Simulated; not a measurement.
# BaScIn: convergence with n extra bands

Crystal: BaScIn.

```xyz
3
Lattice="1.9973 1.1532 7.4425 -1.9973 1.1532 7.4425 0.0000 -2.3063 7.4425" Properties=species:S:1:pos:R:3 pbc="T T T"
Ba    0.0000    0.0000    6.0095
Sc    0.0000    0.0000   16.3721
In    0.0000    0.0000   22.2735
```

The cell was built by a generator and needn't be a form met in nature.

- Program: an electronic-structure code
- Task: convergence study
- Functional: r2SCAN
- Potentials or basis: NC
- Cutoff: 1290 eV (not typed: the program's choice for these potentials)
- k mesh: 7 × 7 × 7
- Occupations: cold, width 0.05 eV
- Spin: no spin polarisation

These are the settings of the first run; the series varies n extra bands, with any setting tied to it.

Hardware: 2 threads of Arm Neoverse V2, on a shared host.

```csv
n extra bands,"energy less the tightest run, at zero smearing (meV/atom)",SCF cycles,CPU time (s),peak memory (GiB)
1,0.00,13,150,1.4
2,0.00,13,130,1.4
4,0.00,13,150,1.4
8,0.00,13,180,1.4
16,0.00,13,200,1.5
32,0.00,13,290,1.6
```

Against the tightest run, the energy stays within 1 meV/atom from 1 on. The tightest run that finished is the yardstick and may itself not be fully converged.

 The run has no spin-orbit coupling, so splittings on Ba are missing.
